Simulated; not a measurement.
# ZnCd3S4: one candidate of a structure search

Aim: relax a trial structure of ZnCd3S4 and see where it ends, then test the end with a random kick.

Method: DFT PBE, scalar-relativistic, plane waves, PAW.

### Step 1. Starting point

The structure is trigonal, space group P3m1 (No. 156). Conventional cell: a = 4.099 Å, b = 4.099 Å, c = 13.489 Å, α = 90.00°, β = 90.00°, γ = 120.00°. Zn (site symmetry 3m) is surrounded by 4 S at 2.35 to 2.46 Å. Cd (site symmetry 3m) is surrounded by 4 S at 2.54 to 2.56 Å. Around Cd (site symmetry 3m) lie 4 S at 2.54 to 2.55 Å. S (site symmetry 3m) is surrounded by 3 Zn at 2.46 Å and 1 Cd at 2.56 Å. S (site symmetry 3m) is surrounded by 4 Cd at 2.54 to 2.55 Å. Around S (site symmetry 3m) lie 1 Zn at 2.35 Å and 3 Cd at 2.54 Å.

As a file:

```xyz
8
Lattice="4.0987 0.0000 0.0000 -2.0494 3.5496 0.0000 0.0000 0.0000 13.4891" Properties=species:S:1:pos:R:3 pbc="T T T"
Zn    0.0000    2.3664    3.3734
Cd    0.0000    0.0000    0.1280
Cd    0.0000    0.0000    6.6456
Cd    2.0494    1.1832   10.1311
S     0.0000    0.0000    2.6923
S     0.0000    0.0000    9.2000
S     0.0000    2.3664    5.7276
S     2.0494    1.1832   12.6859
```

The start is the relaxed end of an invented cell (made as: elements ordered on the sites of the ZnS type, Zn/Cd on Zn (P3m1, No. 156)), taken up again for a closer look.

### Step 2. Probe: one point on a coarse mesh

input.yaml reads:

```yaml
crystal:
  lattice:
    - [4.0987354, 0.0, 0.0]
    - [-2.0493677, 3.549609, 0.0]
    - [0.0, 0.0, 13.4890504]
  atoms:
    - { symbol: Zn, position: [0.3333333, 0.6666667, 0.250085] }
    - { symbol: Cd, position: [0.0, 0.0, 0.009489] }
    - { symbol: Cd, position: [0.0, 0.0, 0.492666] }
    - { symbol: Cd, position: [0.6666667, 0.3333333, 0.751062] }
    - { symbol: S, position: [0.0, 0.0, 0.199592] }
    - { symbol: S, position: [0.0, 0.0, 0.682037] }
    - { symbol: S, position: [0.3333333, 0.6666667, 0.424613] }
    - { symbol: S, position: [0.6666667, 0.3333333, 0.940457] }
basis:
  ecutwfc: 420
kpoints:
  mp_grid: { grid: [6, 6, 2] }
hamiltonian:
  xc: pbe
scf:
  occupations: { method: gaussian, width: 0.1 }
  lower_state_search: "off"
output:
  forces: true
  stress: true
  eigenvalues: true
```

Launch:

```bash
$ dft run input.yaml --threads 4 --pin off --max-ram 8192MiB --backend cpu --events-out ev --progress --plain --runs-dir out
```

What it wrote, cut to the lines that bear on the results:

```text
Warning: RAYON_NUM_THREADS=4 ignored (pool sized by the plan → 4); use --threads N
[...]
Pseudopotentials: kind: paw
Pseudopotential: Zn, paw, valence charge 12, recommended cutoff 420 eV (normal), Zn.paw
Pseudopotential: Cd, paw, valence charge 20, recommended cutoff 420 eV (normal), Cd.paw
Pseudopotential: S, paw, valence charge 6, recommended cutoff 420 eV (normal), S.paw
Functional definition: PBE
[...]
Crystal: 8 atoms, lattice volume = 196.251 Å³
Basis set: ecut = 420 eV, 3825 PW (Γ), exchange–correlation on 60×60×192 points (8 copies of the dense FFT grid, shifted against one another)
Bands: 58, of which v1, the nominal top of the filled ones, is band 48 counted from 1 (47 counted from 0)
Symmetry: 6 space group operations
Space group: P3m1 (ITA 156), of the structure as read, at distance tolerance 5.8e-5 Å
k-points: 14 of 72 (time reversal used)
[...]
SCF iter   1: F=—  HF=-31696.023688 eV  |F-HF|=—  |Δ(HF+E_count)|=         —  Δρ=6.73e-4  dr2=2.91e-3  ethr=1.77e-3  ⟨swp⟩=7.0  Hψ=3025  notcnv=0  defer=1
[...]
SCF iter   7: F=-31696.026566 eV  HF=-31696.026566 eV  |F-HF|=2.17e-8  |Δ(HF+E_count)|=   6.20e-7  Δρ=6.90e-6  dr2=9.63e-8  ethr=1.04e-10  ⟨swp⟩=7.1  Hψ=3421  notcnv=0
[...]
SCF converged after 7 iterations
Free energy (F): -31696.026566 eV
[...]
E sigma→0 (E₀):  -31696.026566 eV
Fermi energy:    6.745476 eV
[...]
--- Forces (eV/Å), atoms counted from 1 ---
  atom   1  Zn     0.00000000     0.00000000    -0.00013378
  atom   2  Cd     0.00000000     0.00000000     0.00309461
  atom   3  Cd     0.00000000    -0.00000000     0.00206039
  atom   4  Cd     0.00000000    -0.00000000     0.00313038
  atom   5  S      0.00000000    -0.00000000    -0.00303640
  atom   6  S      0.00000000     0.00000000    -0.00246500
  atom   7  S      0.00000000     0.00000000    -0.00079501
  atom   8  S      0.00000000    -0.00000000    -0.00185017
[...]
--- Stress (GPa, compression-positive) ---
        0.014758       0.000000      -0.000000
        0.000000       0.014758      -0.000000
       -0.000000       0.000000      -0.009894
  P = ⅓ Tr σ = 0.0065 GPa (0.065 kbar)
--- Band table (eV; the first three rows and the last of 14) ---
[...]
```

Wall time 3 s (4 threads of Arm Neoverse V2, shared host); peak memory 0.59 GiB.

The probe gives pressure 0.0 GPa, largest force 0.00 eV/Å, gap on this mesh 1.15 eV. The relaxation goes to the converged mesh at once.

### Step 3. Full relaxation

Edit input.yaml of step 2 so:

```diff
@@ -17,3 +17,3 @@
 kpoints:
-  mp_grid: { grid: [6, 6, 2] }
+  mp_grid: { grid: [12, 12, 2] }
 hamiltonian:
@@ -21,4 +21,3 @@
 scf:
-  occupations: { method: gaussian, width: 0.1 }
-  lower_state_search: "off"
+  occupations: { method: gaussian, width: 0.02 }
 output:
@@ -27 +26,10 @@
   eigenvalues: true
+  write_density: true
+  write_potential: true
+  elf: true
+  volumetric_format: npy
+relax:
+  adjacent_minimum: "off"
+  f_tol: 0.01
+  max_steps: 80
+  cell: { stress_tol: 0.05 }
```

Launch:

```bash
$ dft run input.yaml --threads 4 --pin off --max-ram 8192MiB --backend cpu --events-out ev --progress --plain --runs-dir out
```

What it wrote, cut to the lines that bear on the results:

```text
Warning: RAYON_NUM_THREADS=4 ignored (pool sized by the plan → 4); use --threads N
[...]
Pseudopotentials: kind: paw
Pseudopotential: Zn, paw, valence charge 12, recommended cutoff 420 eV (normal), Zn.paw
Pseudopotential: Cd, paw, valence charge 20, recommended cutoff 420 eV (normal), Cd.paw
Pseudopotential: S, paw, valence charge 6, recommended cutoff 420 eV (normal), S.paw
Functional definition: PBE
[...]
Crystal: 8 atoms, lattice volume = 196.251 Å³
Basis set: ecut = 420 eV, 3825 PW (Γ), exchange–correlation on 60×60×192 points (8 copies of the dense FFT grid, shifted against one another)
Bands: 58, of which v1, the nominal top of the filled ones, is band 48 counted from 1 (47 counted from 0)
Symmetry: 6 space group operations
Space group: P3m1 (ITA 156), of the structure as read, at distance tolerance 5.8e-5 Å
k-points: 38 of 288 (time reversal used)
[...]
       -0.000000       0.000000       0.001831
  P = ⅓ Tr σ = 0.0040 GPa (0.040 kbar)
--- Band table (eV; the first three rows and the last of 38) ---
[...]
--- Relaxed structure (1 steps of the walk, 1 accepted, 1 SCFs on fresh bases) ---
  F+E_penalty+E_count = -31696.03146706 eV   max|allowed force component| = 2.624e-3 eV/Å   (the final SCF, on the basis selected at the relaxed cell)
  cell:  # Å, volume = 196.2510 Å³
    - [4.098735411667918, 0.0, 0.0]
    - [-2.049367705833959, 3.5496089898952863, 0.0]
    - [0.0, 0.0, 13.4890504]
  atoms:
    - { symbol: Zn, position: [0.3333333333333333, 0.6666666666666666, 0.250085] }
    - { symbol: Cd, position: [0.0, 0.0, 0.009489000000000001] }
    - { symbol: Cd, position: [0.0, 0.0, 0.492666] }
    - { symbol: Cd, position: [0.6666666666666665, 0.3333333333333333, 0.7510620000000001] }
    - { symbol: S, position: [0.0, 0.0, 0.199592] }
    - { symbol: S, position: [0.0, 0.0, 0.682037] }
    - { symbol: S, position: [0.3333333333333333, 0.6666666666666666, 0.424613] }
    - { symbol: S, position: [0.6666666666666665, 0.3333333333333333, 0.9404570000000001] }
```

Run time: 22 s. Hardware: 4 threads of Arm Neoverse V2, shared host; peak memory 0.74 GiB.

Step by step:

| step | energy from step 1 (eV/cell) | largest force component (eV/Å) | pressure (GPa) | volume (Å³) |
| --- | --- | --- | --- | --- |
| 1 | 0.0000 | 0.0026 | 0.00 | 196.25 |
| 2 | 0.0000 | 0.0026 | 0.00 | 196.25 |

Step 1 is the start. Step 2 repeats the geometry before it on a plane-wave basis chosen anew for that cell, so its energy need not be comparable with the rows above.

|  | before | after | change |
| --- | --- | --- | --- |
| a (Å) | 4.099 | 4.099 | 0.0 % |
| b (Å) | 4.099 | 4.099 | 0.0 % |
| c (Å) | 13.489 | 13.489 | 0.0 % |
| volume (Å³/atom) | 24.53 | 24.53 | 0.0 % |
| shortest distance (Å) | 2.354 | 2.354 | 0.0 % |
| space group (0.01 Å) | P3m1 | P3m1 | same |

The run keeps the 6 symmetry operations of the start, so it could not have lowered the symmetry.

Density in a lattice plane of the grid's cell (edges 4.10 and 13.49 Å, at 0.000 of the third edge), which holds Cd and S.

Ten even steps from '0' (0.02 e/Å³) to '9' (25.50 e/Å³):
```
00000000
00000000
00000000
00000000
00000000
00000000
00000000
00000000
00000000
93000003
20000000
00000000
00000000
00000000
00000000
00000000
00000000
00000000
31000001
93000003
```
Columns run along the first of these edges and rows up along the second, over one cell in 8 and 20 even steps from the bottom left corner. Atoms in the plane (fractional): Cd at (0.00, 0.01), Cd at (0.00, 0.49), S at (0.00, 0.20), S at (0.00, 0.68).

ELF in the same plane.

Ten even steps from ' ' (0.01) to '@' (0.91):
```
==::..**##**..::
....::++**++::..
      ..::..    
::::..........::
%%%%==......==%%
..##%%::..::%%##
++%%%%::  ::%%%%
##**==      ==**
--::..      ..::
@@**::::--::::**
++==..++##++..==
....::**##**::..
      ::--::    
++==..........==
%%@@##::..::##@@
  **%%--..--%%**
@@@@##::  ::##@@
::::..      ..::
**==....  ....==
@@**::--++--::**
```
Columns run along the first of these edges and rows up along the second, over one cell in 8 and 20 even steps from the bottom left corner. Atoms in the plane (fractional): Cd at (0.00, 0.01), Cd at (0.00, 0.49), S at (0.00, 0.20), S at (0.00, 0.68).

Both are smooth fields of the valence electrons: close to the nuclei they are not physical.

Maxima of ELF outside the ion cores: 0.89 in the shell around S, 0.8 Å from S; 0.88 on the S–Cd line, 0.9 Å from S; 0.88 on the S–Zn line, 0.8 Å from S.

### Step 4. Kick test: the unmoved cell on a coarse mesh

input.yaml reads:

```yaml
crystal:
  lattice:
    - [4.0987354117, 0.0, 0.0]
    - [-2.0493677058, 3.5496089899, 0.0]
    - [0.0, 0.0, 13.4890504]
  atoms:
    - { symbol: Zn, position: [0.3333333333, 0.6666666667, 0.250085] }
    - { symbol: Cd, position: [0.0, 0.0, 0.009489] }
    - { symbol: Cd, position: [0.0, 0.0, 0.492666] }
    - { symbol: Cd, position: [0.6666666667, 0.3333333333, 0.751062] }
    - { symbol: S, position: [0.0, 0.0, 0.199592] }
    - { symbol: S, position: [0.0, 0.0, 0.682037] }
    - { symbol: S, position: [0.3333333333, 0.6666666667, 0.424613] }
    - { symbol: S, position: [0.6666666667, 0.3333333333, 0.940457] }
basis:
  ecutwfc: 420
kpoints:
  mp_grid: { grid: [6, 6, 1] }
hamiltonian:
  xc: pbe
scf:
  occupations: { method: gaussian, width: 0.1 }
  lower_state_search: "off"
output:
  forces: true
  stress: true
  eigenvalues: true
```

Launch:

```bash
$ dft run input.yaml --threads 4 --pin off --max-ram 8192MiB --backend cpu --events-out ev --progress --plain --runs-dir out
```

What it wrote, cut to the lines that bear on the results:

```text
Warning: RAYON_NUM_THREADS=4 ignored (pool sized by the plan → 4); use --threads N
[...]
Pseudopotentials: kind: paw
Pseudopotential: Zn, paw, valence charge 12, recommended cutoff 420 eV (normal), Zn.paw
Pseudopotential: Cd, paw, valence charge 20, recommended cutoff 420 eV (normal), Cd.paw
Pseudopotential: S, paw, valence charge 6, recommended cutoff 420 eV (normal), S.paw
Functional definition: PBE
[...]
Crystal: 8 atoms, lattice volume = 196.251 Å³
Basis set: ecut = 420 eV, 3825 PW (Γ), exchange–correlation on 60×60×192 points (8 copies of the dense FFT grid, shifted against one another)
Bands: 58, of which v1, the nominal top of the filled ones, is band 48 counted from 1 (47 counted from 0)
Symmetry: 6 space group operations
Space group: P3m1 (ITA 156), of the structure as read, at distance tolerance 5.8e-5 Å
k-points: 7 of 36 (time reversal used)
[...]
SCF iter   8: F=-31696.010517 eV  HF=-31696.010517 eV  |F-HF|=1.42e-8  |Δ(HF+E_count)|=   4.86e-8  Δρ=1.89e-6  dr2=8.91e-9  ethr=1.04e-10  ⟨swp⟩=8.3  Hψ=1407  notcnv=0
[...]
SCF converged after 8 iterations
Free energy (F): -31696.010517 eV
[...]
E sigma→0 (E₀):  -31696.010517 eV
Fermi energy:    6.746316 eV
[...]
--- Forces (eV/Å), atoms counted from 1 ---
  atom   1  Zn    -0.00000000     0.00000000    -0.00154922
  atom   2  Cd     0.00000000     0.00000000     0.01166943
  atom   3  Cd     0.00000000    -0.00000000     0.00390670
  atom   4  Cd     0.00000000    -0.00000000     0.00080603
  atom   5  S      0.00000000    -0.00000000    -0.00283042
  atom   6  S      0.00000000     0.00000000    -0.00808218
  atom   7  S      0.00000000     0.00000000    -0.00132928
  atom   8  S      0.00000000    -0.00000000    -0.00258845
[...]
--- Stress (GPa, compression-positive) ---
        0.014723       0.000000       0.000000
        0.000000       0.014723       0.000000
       -0.000000       0.000000      -0.032517
  P = ⅓ Tr σ = -0.0010 GPa (-0.010 kbar)
--- Band table (eV; the first three rows and the last of 7) ---
[...]
```

Run time: 2.3 s. Hardware: 4 threads of Arm Neoverse V2, shared host; peak memory 0.54 GiB.

The cell holds 8 atoms.

(Part 1 of 2 ends here.)
